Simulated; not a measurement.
Start of a relaxation of TaSeF:

```cif
data_structure
_symmetry_space_group_name_H-M 'P 1'
_symmetry_Int_Tables_number 1
_cell_length_a 4.4595
_cell_length_b 4.4595
_cell_length_c 4.4595
_cell_angle_alpha 113.263
_cell_angle_beta 107.514
_cell_angle_gamma 107.705
_cell_volume 68.04
loop_
_atom_site_label
_atom_site_type_symbol
_atom_site_fract_x
_atom_site_fract_y
_atom_site_fract_z
_atom_site_occupancy
Ta1 Ta 0.10515 0.60515 0.50000 1
Se1 Se 0.46535 0.96535 0.50000 1
F1 F 0.82792 0.32792 0.50000 1
```

All numbers below come from DFT PBE, scalar-relativistic, plane waves, PAW. Cutoff 420 eV, Gaussian smearing, Γ-centred meshes. Cell and atoms relax first on a coarse mesh and then on a finer one. In between, the cell is made exact in the group found at 0.06 Å. In metals the finer mesh still leaves noise of several meV/atom or more. The steps can't lower the symmetry of their start. No spin polarisation in the relaxation; trial moments died out in a coarse test.

A guess keeps its type if space group and coordination stay and the shape of the cell changes little (axis ratios within about 15 %, angles within 6°); the volume may change.

Question: Does it keep its structure type, or change into something else?

Answer: It doesn't keep its type. The symmetry stays Imm2 (No. 44). The volume per atom shrinks by 27.6 %, from 22.7 to 16.4 Å³. The shortest distance goes from 1.46 Å (Ta–F) to 1.98 Å (Ta–F). Counting neighbours within 15 % of an atom's shortest distance, the start has F 1, Se 2, Ta 1 and the end F 1, Se 10, Ta 1. In detail, at the end Ta is surrounded by 1 F at 1.98 Å, 4 Se at 2.74 Å and 1 Se at 2.91 Å; Se has 5 F at 2.71–2.81 Å, 4 Ta at 2.74 Å, 1 Ta at 2.91 Å and 2 Se at 3.18 Å; F has 1 Ta at 1.98 Å and 5 Se at 2.71–2.81 Å.

```
Ta Se F
1.0
    -1.58987    2.03939    3.79775
     1.58987   -2.03939    3.79775
     1.58987    2.03939   -3.79775
Ta Se F
1 1 1
Direct
  0.09212 0.59212 0.50000
  0.47471 0.97471 0.50000
  0.83159 0.33159 0.50000
```

The zero of energy is the elements' standard structures at the same level (F₂ as a molecule); no fitted shifts are applied.

Question: At what energy does it end?

Answer: −0.86 eV/atom. A negative formation energy is needed for stability but isn't enough: competing phases decide.

The last run used an 18×18×18 mesh for its 3-atom cell and Gaussian smearing of 0.10 eV. Spin–orbit coupling, which can matter for Ta, is left out. The reference form of Se is held partly by dispersion forces, which this level lacks. Symmetry constrained the relaxation, so the result can be a saddle point.

Wall time of the runs with 3 atoms in the input, where recorded: PBE single point (3 runs), 5.6 to 28 s each; PBE cell relaxation (2 runs), 2.4 to 8.1 min each. They ran on one thread of Intel Xeon at 2.8 GHz (Skylake/Cascade Lake). Launch command: `dft run input.yaml --threads 1 --pin off --max-ram 2560MiB --backend cpu --events-out ev --progress --plain --runs-dir out`. Each time covers all that its run computed. The hosts were shared, so the times are rough. The program was a development build.
